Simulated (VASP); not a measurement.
# Cs under strain, part 2 of 4

How does the pressure of Cs answer to a change of volume? The bands are shown for each cell. All runs use PBE. The start is a cell from a database of measured crystal structures.

VASP 6.6.1; PBE; plane waves and PAW (Cs_sv).

Still holding for the runs below: This run has no spin polarisation. Its electron count is odd, so without a moment it is a metal by construction. The k-mesh is coarse for a metal.

So far, pressure (GPa): step 2 (reference run) 0.0719; step 3 (bands, cell as listed) 0.0719.

**4. Bands, volume times 1.04**

The cell is expanded evenly, with fractional positions held.

INCAR

```
SYSTEM = Cs
PREC = Accurate
ENCUT = 400
EDIFF = 1E-06
NELM = 100
ISMEAR = -1
SIGMA = 0.05
LREAL = .FALSE.
ALGO = Normal
GGA = PE
NBANDS = 15
LORBIT = 11
LWAVE = .FALSE.
LCHARG = .FALSE.
KPAR = 2
```

POSCAR

```
Cs
1.0
   -3.0734190515      3.0734190515      3.0734190515
    3.0734190515     -3.0734190515      3.0734190515
    3.0734190515      3.0734190515     -3.0734190515
Cs
1
Direct
    0.0000000000      0.0000000000      0.0000000000
```

KPOINTS

```
Automatic mesh
0
Gamma
5 5 5
0 0 0
```

KPOINTS_OPT

```
Line mode
16
Line-mode
Reciprocal
  0.00000000   0.00000000   0.00000000 GAMMA
  0.50000000  -0.50000000   0.50000000 H

  0.50000000  -0.50000000   0.50000000 H
  0.00000000   0.00000000   0.50000000 N

  0.00000000   0.00000000   0.50000000 N
  0.00000000   0.00000000   0.00000000 GAMMA

  0.00000000   0.00000000   0.00000000 GAMMA
  0.25000000   0.25000000   0.25000000 P

  0.25000000   0.25000000   0.25000000 P
  0.50000000  -0.50000000   0.50000000 H

  0.25000000   0.25000000   0.25000000 P
  0.00000000   0.00000000   0.50000000 N
```

The projector-augmented-wave data sets are Cs_sv (PBE family, release 64).

On the command line:

```bash
$ mpirun -np 2 vasp_std
```

Output:

```text
[... set-up lines as in an earlier step ...]
 entering main loop
       N       E                     dE             d eps       ncg     rms          rms(c)
DAV:   1     0.418783401689E+02    0.41878E+02   -0.24652E+03   300   0.344E+02
DAV:   2     0.258482169797E+01   -0.39294E+02   -0.38078E+02   420   0.778E+01
DAV:   3    -0.827365469551E+00   -0.34122E+01   -0.34071E+01   342   0.252E+01
DAV:   4    -0.860931940818E+00   -0.33566E-01   -0.33564E-01   405   0.296E+00
DAV:   5    -0.861093083242E+00   -0.16114E-03   -0.16114E-03   349   0.223E-01    0.132E-01
DAV:   6    -0.861593946456E+00   -0.50086E-03   -0.10733E-03   398   0.119E-01    0.893E-02
DAV:   7    -0.862542931071E+00   -0.94898E-03   -0.25967E-03   342   0.190E-01    0.370E-02
DAV:   8    -0.862645206333E+00   -0.10228E-03   -0.11438E-04   363   0.435E-02    0.402E-03
DAV:   9    -0.862646324678E+00   -0.11183E-05   -0.26520E-06   370   0.631E-03    0.250E-03
DAV:  10    -0.862645623147E+00    0.70153E-06   -0.78238E-07   356   0.272E-03
   1 F= -.86264562E+00 E0= -.85649344E+00  d E =-.123044E-01
 Start KPOINTS_OPT (optional k-point list driver)
k-point batch [1-10\96]
       N       E                     dE             ncg
DAV:   1    -0.609682543818E+03   -0.12443E+04      300
DAV:   2    -0.104037255831E+04   -0.43069E+03      377
DAV:   3    -0.108367232754E+04   -0.43300E+02      384
DAV:   4    -0.108412092586E+04   -0.44860E+00      377
DAV:   5    -0.108412327066E+04   -0.23448E-02      370
DAV:   6    -0.108412328589E+04   -0.15235E-04      377
DAV:   7    -0.108412328600E+04   -0.11107E-06      291
[...]
k-point batch [91-96\96]
       N       E                     dE             ncg
DAV:   1     0.302629271042E+03   -0.14834E+04      180
DAV:   2     0.646485908295E+02   -0.23798E+03      243
DAV:   3     0.408162370202E+02   -0.23832E+02      229
DAV:   4     0.405586240079E+02   -0.25761E+00      250
DAV:   5     0.405573382047E+02   -0.12858E-02      229
DAV:   6     0.405573301852E+02   -0.80195E-05      243
DAV:   7     0.405573301208E+02   -0.64412E-07      222
```

It took 35 s on 2 MPI ranks of AMD EPYC 7R43, shared host; peak memory 0.34 GiB.

OUTCAR, selected parts (step 4):

```text
  LATTYP: Found a body centered cubic cell.
 ALAT       =     6.1468381030

The static configuration has the point symmetry O_h .

 Found     10 irreducible k-points:

   ENCUT  =  400.0 eV  29.40 Ry    5.42 a.u.   8.68  8.68  8.68*2*pi/ulx,y,z

   NELECT =       9.0000    total number of electrons

 E-fermi :   0.4791

 k-point     1 :       0.0000    0.0000    0.0000
  band No.  band energies     occupation
      1     -23.4335      2.00000
      2     -10.1792      2.00000
      3     -10.1792      2.00000
      4     -10.1792      2.00000
      5      -1.2384      2.00000
      6       2.9168      0.00000
      7       2.9168      0.00000
      8       2.9168      0.00000
      9       3.7660      0.00000
     10       3.7660      0.00000
    ...

 k-point     2 :       0.2000    0.0000    0.0000
  band No.  band energies     occupation
      1     -23.4313      2.00000
      2     -10.2261      2.00000
      3     -10.1945      2.00000
      4     -10.1792      2.00000
      5      -0.8162      2.00000
      6       2.4066      0.00000
      7       2.5459      0.00000
      8       3.3496      0.00000
      9       3.5618      0.00000
     10       3.7388      0.00000
    ...

  Total       -0.0085737     -0.0085737     -0.0085737      0.0000000     -0.0000000      0.0000000
  in kB       -0.1182917     -0.1182917     -0.1182917      0.0000000     -0.0000000      0.0000000
  external PRESSURE =      -0.1182917 kB  Pullay stress =       0.0000000 kB

  energy-cutoff  :      400.00
  volume of cell :      116.12
      direct lattice vectors                 reciprocal lattice vectors
    -3.073419052  3.073419052  3.073419052     0.000000000  0.162685267  0.162685267
     3.073419052 -3.073419052  3.073419052     0.162685267  0.000000000  0.162685267
     3.073419052  3.073419052 -3.073419052     0.162685267  0.162685267  0.000000000

 POSITION                                       TOTAL-FORCE (eV/Angst)
 -----------------------------------------------------------------------------------
      0.00000      0.00000      0.00000        -0.000000      0.000000     -0.000000
 -----------------------------------------------------------------------------------
    total drift:                               -0.000000      0.000000      0.000000

  FREE ENERGIE OF THE ION-ELECTRON SYSTEM (eV)
  ---------------------------------------------------
  free  energy   TOTEN  =        -0.8626456231 eV

  energy  without entropy=       -0.8503412654  energy(sigma->0) =       -0.85649344

 total charge
# of ion       s       p       d       tot
------------------------------------------
    1        1.863   4.682   0.009   6.554

[... 4 parts as in an earlier step ...]

[... 6 further parts left out ...]
```

This step gave:

```
free energy (TOTEN)     : -0.8626 eV
energy at zero smearing : -0.8565 eV
Fermi energy            : 0.4791 eV
pressure                : -0.01183 GPa
```

The electronic bands at the labelled points (eV, zero at the Fermi level; # counts the bands kept):

```
          point     #1    #2    #3    #4
              Γ  -1.72  2.44  2.44  2.44
0.47 of the way  -0.64  1.61  2.17  2.17
              H   0.61  0.61  2.94  2.94
0.47 of the way   0.60  0.69  1.93  2.19
              N  -0.01  0.81  1.60  3.12
0.47 of the way  -1.00  1.60  1.90  3.16
              Γ  -1.72  2.44  2.44  2.44
0.47 of the way  -0.89  1.63  1.63  3.34
              P   0.94  0.94  0.94  2.31
0.53 of the way   0.78  0.78  1.11  3.10
              H   0.61  0.61  2.94  2.94
      jump to P   0.94  0.94  0.94  2.31
0.53 of the way   0.30  0.82  1.32  3.09
              N  -0.01  0.81  1.60  3.12
```

The electronic bands as a text plot (rows in eV, shown from -1.7 to 4.4 only):

```
    4.2 |          **        **                         ***    **
    4.0 |        **            *                      **      *
    3.7 |    *             **** *            ******  *     ******
    3.5 | *** * *        **    **          **      **
    3.2 |*     *        *    **************  *      **        ***
    3.0 | *  ** *   ****    *     **     *    *    *  *****  *
    2.7 |  **     **  **           *    *         *       * *
    2.5 |****    **   *    *        ****       * *       *
    2.2 |  ******      ** *        **   *       *          *
    2.0 |    *          ***      **      *              *
    1.7 |     *            *******        *                     *
    1.4 |      *                           **          *      **
    1.2 |       *               *            **       *     **
    0.9 |        *            **               *******     ***
    0.7 |         ************                     * ****** * ***
    0.4 |        **      *                    *              *
    0.2 |                 **                 *                **
   -0.1 |       *           ***                                 *
   -0.3 |      *               *            *
   -0.6 |     *                 *          *
   -0.8 |    *
   -1.1 |                        *        *
   -1.3 |   *                     **     *
   -1.6 |***                        *****
         Γ           H       N        Γ         P        H|P    N
```

 The pressure is -0.01 GPa.

Of the bands kept, 1 crosses the Fermi level on this path.

**5. Bands, volume times 1.08**

The cell is expanded evenly, with fractional positions held.

INCAR is that of step 4.

POSCAR

```
Cs
1.0
   -3.1123272205      3.1123272205      3.1123272205
    3.1123272205     -3.1123272205      3.1123272205
    3.1123272205      3.1123272205     -3.1123272205
Cs
1
Direct
    0.0000000000      0.0000000000      0.0000000000
```

KPOINTS is that of step 4.

KPOINTS_OPT is that of step 4.

On the command line:

```bash
$ mpirun -np 2 vasp_std
```

Output:

```text
[... set-up lines as in an earlier step ...]
 entering main loop
       N       E                     dE             d eps       ncg     rms          rms(c)
DAV:   1     0.459167298851E+02    0.45917E+02   -0.23489E+03   300   0.338E+02
DAV:   2     0.336589507324E+01   -0.42551E+02   -0.41002E+02   414   0.793E+01
DAV:   3    -0.816072262670E+00   -0.41820E+01   -0.41688E+01   363   0.271E+01
DAV:   4    -0.859499187572E+00   -0.43427E-01   -0.43425E-01   377   0.327E+00
DAV:   5    -0.859715581500E+00   -0.21639E-03   -0.21639E-03   391   0.245E-01    0.131E-01
DAV:   6    -0.860419046915E+00   -0.70347E-03   -0.10309E-03   391   0.117E-01    0.901E-02
DAV:   7    -0.861516860716E+00   -0.10978E-02   -0.26534E-03   335   0.191E-01    0.358E-02
DAV:   8    -0.861609947020E+00   -0.93086E-04   -0.10985E-04   412   0.422E-02    0.442E-03
DAV:   9    -0.861610989733E+00   -0.10427E-05   -0.31517E-06   335   0.683E-03    0.253E-03
DAV:  10    -0.861610372940E+00    0.61679E-06   -0.85907E-07   370   0.279E-03
   1 F= -.86161037E+00 E0= -.85545138E+00  d E =-.123180E-01
 Start KPOINTS_OPT (optional k-point list driver)
k-point batch [1-10\96]
       N       E                     dE             ncg
DAV:   1    -0.606148510506E+03   -0.12792E+04      300
DAV:   2    -0.104932600236E+04   -0.44318E+03      399
DAV:   3    -0.109318828140E+04   -0.43862E+02      377
DAV:   4    -0.109367347286E+04   -0.48519E+00      363
DAV:   5    -0.109367609579E+04   -0.26229E-02      405
DAV:   6    -0.109367611323E+04   -0.17445E-04      342
DAV:   7    -0.109367611336E+04   -0.13070E-06      334
[...]
k-point batch [91-96\96]
       N       E                     dE             ncg
DAV:   1     0.278152251051E+03   -0.13882E+04      180
DAV:   2     0.403039225006E+02   -0.23785E+03      243
DAV:   3     0.168935366340E+02   -0.23410E+02      201
DAV:   4     0.166648028973E+02   -0.22873E+00      243
DAV:   5     0.166636451045E+02   -0.11578E-02      215
DAV:   6     0.166636375906E+02   -0.75139E-05      243
DAV:   7     0.166636375290E+02   -0.61643E-07      200
```

Wall time 32 s (2 MPI ranks); peak memory 0.34 GiB.

OUTCAR, selected parts (step 5):

```text
   ENCUT  =  400.0 eV  29.40 Ry    5.42 a.u.   8.79  8.79  8.79*2*pi/ulx,y,z

   NELECT =       9.0000    total number of electrons

 E-fermi :   0.3840

 k-point     1 :       0.0000    0.0000    0.0000
  band No.  band energies     occupation
      1     -23.5470      2.00000
      2     -10.2978      2.00000
      3     -10.2978      2.00000
      4     -10.2978      2.00000
      5      -1.2916      2.00000
      6       2.8020      0.00000
      7       2.8020      0.00000
      8       2.8020      0.00000
      9       3.6249      0.00000
     10       3.6249      0.00000
    ...

  Total       -0.0615373     -0.0615373     -0.0615373      0.0000000      0.0000000     -0.0000000
  in kB       -0.8175862     -0.8175862     -0.8175862      0.0000000      0.0000000     -0.0000000
  external PRESSURE =      -0.8175862 kB  Pullay stress =       0.0000000 kB

 POSITION                                       TOTAL-FORCE (eV/Angst)
 -----------------------------------------------------------------------------------
      0.00000      0.00000      0.00000        -0.000000      0.000000     -0.000000
 -----------------------------------------------------------------------------------
    total drift:                                0.000000     -0.000000     -0.000000

  FREE ENERGIE OF THE ION-ELECTRON SYSTEM (eV)
  ---------------------------------------------------
  free  energy   TOTEN  =        -0.8616103729 eV

  energy  without entropy=       -0.8492923851  energy(sigma->0) =       -0.85545138

[... 5 parts as in an earlier step ...]

[... 11 further parts left out ...]
```

Numbers from this step:

```
free energy (TOTEN)     : -0.8616 eV
energy at zero smearing : -0.8555 eV
Fermi energy            : 0.384 eV
pressure                : -0.08176 GPa
```

Electronic bands along the path, in eV, zero at the Fermi level; # counts the bands kept:

```
          point     #1    #2    #3    #4
              Γ  -1.68  2.42  2.42  2.42
0.47 of the way  -0.63  1.62  2.15  2.15
              H   0.64  0.64  2.85  2.85
0.53 of the way   0.51  0.70  1.96  2.04
              N   0.01  0.78  1.60  3.06
0.53 of the way  -1.13  1.76  1.97  2.98
              Γ  -1.68  2.42  2.42  2.42
0.47 of the way  -0.88  1.62  1.62  3.27
              P   0.93  0.93  0.93  2.21
0.47 of the way   0.80  0.80  0.94  3.15
              H   0.64  0.64  2.85  2.85
      jump to P   0.93  0.93  0.93  2.21
0.47 of the way   0.40  0.80  1.27  2.91
              N   0.01  0.78  1.60  3.06
```

The electronic bands as a text plot (rows in eV, shown from -1.7 to 4.3 only):

```
    4.1 |          ****      **                         ***    **
    3.9 |        **            *                      **      *
    3.7 |   **             **** *            ******        ******
    3.4 | **  * *        **    **          **      ***
    3.2 |*    **        *    **************  *      **        ***
    2.9 | *  *  *   ****    *     **     *         *  *****  *
    2.7 |  **     ******           *    *     *   *       *
    2.4 |****    **   *    *        ****                 *  *
    2.2 |   *****      ** *       **    *      ***         *
    1.9 |    *          ***      **      *              *
    1.7 |     *            *******        *                     *
    1.4 |      *                           **          *      **
    1.2 |       *               *            **       *     **
    0.9 |        *            **               *******     ***
    0.7 |         ************                     *  ***** * ***
    0.4 |        **      *                    *              *
    0.2 |                 **                 *                **
   -0.1 |       *           ***                                 *
   -0.3 |      *               *            *
   -0.6 |     *                 *          *
   -0.8 |    *
   -1.1 |                        *        *
   -1.3 |   *                     **     *
   -1.6 |***                        *****
         Γ           H       N        Γ         P        H|P    N
```

 The pressure is -0.08 GPa.

Of the bands kept, 1 crosses the Fermi level on this path.

(Continued in part 3 of 4.)

[Lines on the potential files, build, host, timing and source positions are cut from VASP's logs without a mark.]

[Logs are printed without paths, hosts, clocks, repeated set-up lines and the standing remarks that a program may print on its own settings, such as how far it seeks lower states.]

[Hosts, paths, dates, database ids (printed as entryN), source tags and the programs' standing remarks are cut or masked in the printed files.]

[A measured line is paired with the nearest computed mode of its activity, which favours agreement.]

[In band tables of VASP the shares of atoms and orbitals are scaled to a sum of 1 inside the atoms' spheres.]
